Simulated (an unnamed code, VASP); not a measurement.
# Zr3Ti3Sn2O16 (random fluorite-type (Ti, Sn, Zr)O solid solution): VASP beside the unnamed code, part 2 of 2

Wanted: the spread between two codes on one cell, functional and k mesh. Of the first pair: The structure shown is the start of the unnamed-code relaxation below; VASP solves that cell, so the two are compared at the walk's first step.

VASP 6.6.1 and the unnamed code.

So far. Step 6 (VASP: single point, revPBE, relaxed atoms in a fixed …): The run ends at a pressure of 11.15 GPa, with forces up to 0.064 eV/Å.

### 7. Differences

What differs besides the data sets and the points named for the pairs above, as far as they apply: the cutoff is 420 eV in the unnamed code and 600 eV in VASP (PREC = Accurate, projectors in real space). Total energies have different zeros and are not compared.

Both answers:

```csv
quantity,unnamed code,VASP,difference
pressure (GPa),10.89,11.15,-0.25
gap on the k mesh (eV),2.894,2.874,+0.020
```

The largest component of a force difference here is 38 meV/Å. A gap on the mesh is an upper bound, since the band edges may lie between its points.

### 8. The unnamed code: relaxation, revPBE

The two programs are compared at the cell with which this relaxation starts, whose forces are those of its first step. The cell compared in this pair holds 1152.27 Å³, against 1083.25 Å³ for the pair before.

The structure compared here is the start of the unnamed-code relaxation; VASP solves that cell, so the two are compared at the walk's first step.

input.yaml

```yaml
crystal:
  lattice:
    - [10.33014, 0.10753, -0.02891]
    - [0.11976, 11.55277, 0.01933]
    - [-0.02872, 0.01904, 9.6564]
  atoms:
    - { symbol: Zr, position: [0.00012, 0.97577, 0.9958] }
    - { symbol: O, position: [0.15652, 0.18088, 0.13245] }
    - { symbol: O, position: [0.33211, 0.43554, 0.38005] }
    - { symbol: Ti, position: [0.00064, 0.21651, 0.24323] }
    - { symbol: O, position: [0.08095, 0.31399, 0.37653] }
    - { symbol: O, position: [0.41946, 0.07396, 0.13288] }
    - { symbol: Zr, position: [0.2552, 0.03479, 0.24378] }
    - { symbol: O, position: [0.34557, 0.18165, 0.35116] }
    - { symbol: O, position: [0.16174, 0.43479, 0.1118] }
    - { symbol: Sn, position: [0.2503, 0.29067, 0.99956] }
    - { symbol: O, position: [0.42021, 0.31586, 0.1167] }
    - { symbol: O, position: [0.09136, 0.07599, 0.36032] }
    - { symbol: Zr, position: [0.01277, 0.97309, 0.50477] }
    - { symbol: O, position: [0.15539, 0.18008, 0.63527] }
    - { symbol: O, position: [0.34232, 0.43162, 0.89293] }
    - { symbol: Ti, position: [0.00499, 0.21544, 0.75058] }
    - { symbol: O, position: [0.0825, 0.31918, 0.87823] }
    - { symbol: O, position: [0.40422, 0.07434, 0.63577] }
    - { symbol: Ti, position: [0.2519, 0.03976, 0.74443] }
    - { symbol: O, position: [0.33611, 0.18475, 0.85397] }
    - { symbol: O, position: [0.16679, 0.42553, 0.60618] }
    - { symbol: Zr, position: [0.25456, 0.27863, 0.49597] }
    - { symbol: O, position: [0.42135, 0.31927, 0.6126] }
    - { symbol: O, position: [0.09136, 0.07272, 0.85163] }
    - { symbol: Ti, position: [0.00012, 0.46781, 0.00263] }
    - { symbol: O, position: [0.17012, 0.67734, 0.13784] }
    - { symbol: O, position: [0.33489, 0.92318, 0.38575] }
    - { symbol: Sn, position: [0.00621, 0.70881, 0.25187] }
    - { symbol: O, position: [0.09514, 0.81853, 0.39461] }
    - { symbol: O, position: [0.41101, 0.56159, 0.13352] }
[... 60 atom lines left out ...]
    - { symbol: Ti, position: [0.75755, 0.53604, 0.74795] }
    - { symbol: O, position: [0.83678, 0.67784, 0.85824] }
    - { symbol: O, position: [0.66353, 0.92795, 0.61456] }
    - { symbol: Sn, position: [0.7559, 0.78993, 0.50244] }
    - { symbol: O, position: [0.92228, 0.81309, 0.62366] }
    - { symbol: O, position: [0.58591, 0.56245, 0.86653] }
kpoints:
  mp_grid: { grid: [1, 1, 1] }
hamiltonian:
  xc: revpbe
scf:
  occupations: { method: gaussian, width: 0.05 }
output:
  forces: true
  eigenvalues: true
  stress: true
relax:
  f_tol: 0.05
  max_steps: 70
```

Command:

```bash
$ dft run input.yaml --threads 4 --pin off --max-ram 8192MiB --backend cpu --events-out ev --progress --plain --runs-dir out
```

Numbers of over 12 decimals in the logs are rounded to 6 here.

Log:

```text
[...]
Crystal: 96 atoms, lattice volume = 1152.274 Å³
Basis set: ecut = 420 eV, 22501 PW (Γ), exchange–correlation on 144×160×144 points (8 copies of the dense FFT grid, shifted against one another)
Bands: 488, of which v1, the nominal top of the filled ones, is band 392 counted from 1 (391 counted from 0)
Symmetry: 1 space group operations
[...]
k-points: 1
[...]
- { symbol: Sn, position: [0.751127, 0.788620, 0.00245087] }
[...]
- { symbol: Ti, position: [0.496534, 0.457740, 0.491650] }
[...]
- { symbol: Sn, position: [0.503865, 0.703944, 0.743756] }
[...]
- { symbol: Ti, position: [0.753449, 0.532512, 0.736668] }
    - { symbol: O, position: [0.839704, 0.680026, 0.861045] }
    - { symbol: O, position: [0.663351, 0.927819, 0.614576] }
    - { symbol: Sn, position: [0.757714, 0.789405, 0.503123] }
    - { symbol: O, position: [0.922231, 0.812972, 0.624593] }
    - { symbol: O, position: [0.585625, 0.561723, 0.865533] }
```

It took 2.3 min on 4 threads of Arm Neoverse V2, shared host; peak memory 1.9 GiB.

### 9. VASP: single point, revPBE, start cell, pair 3

The same cell, functional, mesh and smearing now go to VASP, with its own data sets.

INCAR

```
SYSTEM = Zr3Ti3Sn2O16
PREC = Accurate
ENCUT = 520
EDIFF = 1E-06
NELM = 120
ISMEAR = 0
SIGMA = 0.05
LREAL = Auto
ALGO = Normal
GGA = RE
NBANDS = 464
LASPH = .TRUE.
LORBIT = 11
LWAVE = .FALSE.
LCHARG = .FALSE.
ISIF = 2
GGA_COMPAT = .FALSE.
EFERMI = MIDGAP
NCORE = 2
```

POSCAR

```
Zr3Ti3Sn2O16
1.0
   10.3301400000      0.1075300000     -0.0289100000
    0.1197600000     11.5527700000      0.0193300000
   -0.0287200000      0.0190400000      9.6564000000
Zr O Ti Sn
12 64 12 8
Direct
    0.0001201685      0.9757683264      0.9957998708
    0.2551983668      0.0347896661      0.2437766974
    0.0127742135      0.9730926497      0.5047698336
    0.2545633584      0.2786330512      0.4959688341
    0.2422033611      0.7813091963      0.9910939266
    0.9975572344      0.4597576752      0.4967433271
    0.2448408826      0.5329407233      0.7474086208
    0.7492966288      0.0368242672      0.2524077661
    0.7467405882      0.0423688259      0.7523993705
    0.7467895548      0.2769390321      0.4981500823
    0.4906171156      0.7134491178      0.2536962812
    0.7412066346      0.5330514200      0.2509241953
    0.1565169560      0.1808785086      0.1324539708
    0.3321111910      0.4355364121      0.3800466443
    0.0809486538      0.3139875864      0.3765348210
    0.4194578671      0.0739619806      0.1328752788
    0.3455743185      0.1816494427      0.3511639192
    0.1617442669      0.4347856829      0.1117985605
    0.4202095993      0.3158630193      0.1167042197
    0.0913586406      0.0759917973      0.3603177433
    0.1553879063      0.1800776452      0.6352689784
    0.3423239393      0.4316184422      0.8929262873
    0.0824962441      0.3191795326      0.8782274166
    0.4042206974      0.0743396682      0.6357699593
    0.3361135494      0.1847520708      0.8539668805
    0.1667884688      0.4255276967      0.6061779135
    0.4213455329      0.3192679169      0.6125998975
    0.0913588083      0.0727237918      0.8516253917
    0.1701177507      0.6773425586      0.1378386430
    0.3348859813      0.9231764390      0.3857479551
[... 60 atom lines left out ...]
    0.4955573267      0.9605669677      0.9928295020
    0.7492162124      0.2921703803      0.9957760850
    0.4952007357      0.9598283977      0.5028543526
    0.7502845181      0.7880798826      0.0008550952
    0.5041065100      0.7034889107      0.7430590363
    0.7558976368      0.7899275954      0.5024422870
```

KPOINTS

```
Automatic mesh
0
Gamma
1 1 1
0 0 0
```

The projector-augmented-wave data sets are Zr_sv, O, Ti_sv and Sn_d (PBE family, release 64).

Command:

```bash
$ mpirun -np 8 vasp_gam
```

Log:

```text
[... set-up lines as in an earlier step ...]
 entering main loop
       N       E                     dE             d eps       ncg     rms          rms(c)
DAV:   1     0.187849991090E+05    0.18785E+05   -0.37377E+05   928   0.235E+03
DAV:   2     0.362138474051E+04   -0.15164E+05   -0.14666E+05   936   0.747E+02
DAV:   3    -0.261584681605E+03   -0.38830E+04   -0.34968E+04  1032   0.327E+02
DAV:   4    -0.925682287761E+03   -0.66410E+03   -0.65483E+03  1176   0.131E+02
[...]
DAV:  19    -0.778896186772E+03   -0.31728E-05   -0.13044E-05  1104   0.837E-03    0.829E-03
DAV:  20    -0.778896187798E+03   -0.10253E-05   -0.43233E-06   816   0.489E-03    0.400E-03
DAV:  21    -0.778896187990E+03   -0.19241E-06   -0.16719E-06   584   0.293E-03
   1 F= -.77889619E+03 E0= -.77889619E+03  d E =0.000000E+00
```

Hardware: 8 MPI ranks of Intel Xeon Platinum 8488C (Sapphire Rapids), shared host.

From OUTCAR (step 9):

```text
  FREE ENERGIE OF THE ION-ELECTRON SYSTEM (eV)
  ---------------------------------------------------
  free  energy   TOTEN  =      -778.8961879901 eV

  energy  without entropy=     -778.8961879901  energy(sigma->0) =     -778.89618799
```

The run ends at a pressure of 0.48 GPa, with forces up to 0.27 eV/Å.

### 10. Comparison

Forces on 10 of the 96 atoms, those with the largest forces and the largest differences (eV/Å; atoms numbered as in POSCAR):

```csv
atom,"unnamed code x, y, z","VASP x, y, z"
Zr1,"-0.157, 0.009, -0.198","-0.164, 0.006, -0.210"
Zr4,"0.087, -0.070, 0.174","0.087, -0.071, 0.180"
Zr6,"-0.172, 0.011, -0.073","-0.173, 0.024, -0.072"
Zr10,"0.103, 0.059, 0.146","0.102, 0.059, 0.153"
Zr11,"-0.071, 0.070, 0.154","-0.076, 0.071, 0.160"
O14,"0.006, -0.020, 0.010","0.030, -0.067, 0.057"
O64,"-0.016, 0.023, 0.026","-0.045, 0.065, 0.063"
Ti80,"-0.007, 0.003, -0.159","-0.009, -0.050, -0.183"
Ti82,"0.049, -0.017, 0.137","0.076, -0.076, 0.130"
Ti86,"-0.128, 0.004, -0.162","-0.121, -0.030, -0.156"
```

The forces differ by 17 meV/Å r.m.s., which is 28.3 % of the r.m.s. force of 0.061 eV/Å (both taken over all components).

### 11. Outcome

```yaml
r_m_s_force_difference_single_point_revpbe_start_cell_pair_1: 18 meV/Å
r_m_s_force_difference_single_point_revpbe_relaxed_atoms_in_a_fixed_cell_pair_2: 14 meV/Å
r_m_s_force_difference_single_point_revpbe_start_cell_pair_3: 17 meV/Å
```

In words: The r.m.s. force difference is 18 meV/Å (single point, revPBE, start cell, pair 1), beyond the 12 meV/Å picked in this series as the mark of a large difference. What causes the difference of the single point, revPBE, start cell, pair 1 pair stays open here. What causes the difference of the single point, revPBE, relaxed atoms in a fixed cell, pair 2 pair stays open here. What causes the difference of the single point, revPBE, start cell, pair 3 pair stays open here. 1 further pair of this series is not shown here. Such differences can come from data sets, numerical settings and the points named under the comparisons, not from the functional's error against experiment.

[Lines on the potential files, build, host, timing and source positions are cut from VASP's logs without a mark.]

[Logs are printed without paths, hosts, clocks, repeated set-up lines and the standing remarks that a program may print on its own settings, such as how far it seeks lower states.]

[Hosts, paths, dates, database ids (printed as entryN), source tags and the programs' standing remarks are cut or masked in the printed files.]

[VASP runs that did not converge can be left out without a line of their own.]
